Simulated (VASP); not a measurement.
# CH₃Cl: convergence, constrained molecular dynamics

CH₃Cl, molecule in box, 5 atoms in the cell. PBE, constrained or biased molecular dynamics; PAW potentials C, Cl, H (PBE set). VASP 6.6.1.

Wanted: energy drift within 1 meV/atom/ps; energy fluctuation within 1 meV/atom.

Held coordinates: all bonds to hydrogen; Force field (from an earlier run): trained on the fly.

POSCAR:
```
H3CCl
   1.00000000000000
     8.5000000000000000    0.0000000000000000    0.0000000000000000
     0.0000000000000000    8.0000000000000000    0.0000000000000000
     0.0000000000000000    0.0000000000000000    8.0000000000000000
  C               Cl              H
     1     1     3
Direct
     0.4556564439703212    0.4885293336333294    0.5020776257025300
     0.5866274511980699    0.3752437070377930    0.3697437087598665
     0.4613532579852732    0.4346239930732492    0.6278225449551095
     0.3363176521686983    0.4776249997806911    0.4516587584463325
     0.4925628346776417    0.6196842164749340    0.5045723621361589
```

## Time step (fs)

| Time step (fs) | Energy drift (meV/atom/ps) | Energy fluctuation (meV/atom) | Time (s) |
|---|---|---|---|
| 4 | 0.0 | 0.8 | 2.0 |
| 3 | 0.0 | 0.4 | 2.1 |
| 2 | 0.0 | 0.2 | 2.8 |
| 1.5 | 0.0 | 0.1 | 3.5 |
| 1 | 0.0 | 0.0 | 6.2 |
| 0.5 (reference) | 0.0 | 0.0 | 9.5 |

## Question

The rows run from the loosest to the tightest. For each series: choose the loosest value from which every tighter one stays within half of the tolerance.

## Answer

- Time step (fs): 3

## All choices together

| Input | Energy drift (meV/atom/ps) | Energy fluctuation (meV/atom) | Time (s) |
|---|---|---|---|
| no constraints at a long step (naive) | no result | no result | 0.9 |
| chosen settings | 0.0 | 0.4 | 2.1 |
| reference settings throughout | 0.0 | 0.0 | 9.5 |

The tolerance is met.

## The input

INCAR:
```
PREC = Normal ; ENCUT = 400
ISYM = 0 ; ISMEAR = 0
SIGMA = 0.05 ; LWAVE = F
LCHARG = F ; ML_LMLFF = T
ML_MODE = run ; NWRITE = 0
IBRION = 0 ; ISIF = 2
TEBEG = 300 ; POTIM = 3.0
RANDOM_SEED = 643342 0 0 ; MDALGO = 1
ANDERSEN_PROB = 0.0 ; SHAKETOL = 1E-6
NSW = 3330 ; ML_OUTBLOCK = 10
```

KPOINTS:
```
k-points
0
Gamma
  1 1 1
```

ICONST:
```
R 1 4 0
R 1 5 0
R 1 3 0
```

Commands:
```
cat potpaw_PBE.64/C/POTCAR potpaw_PBE.64/Cl/POTCAR potpaw_PBE.64/H/POTCAR > POTCAR
cp ../ML_FF ML_FF
cp ../POSCAR.min POSCAR
mpirun -np 4 vasp_gam > vasp.out
```

Limits: ML_FF is the force field of an earlier training run on this subject; POSCAR.min is its relaxed minimum; no thermostat acts, so the chosen run averages 166 K and not 300 K; forces come from a force field fitted to DFT on this subject alone.

The chosen input took VASP 6.6.1 2.1 s on 4 cores (Intel Xeon Platinum 8488C (Sapphire Rapids)), a shared host.

## An input that fails: atom out of range

VASP's message: Error reading ICONST (item 1): invalid definition of coordinate.
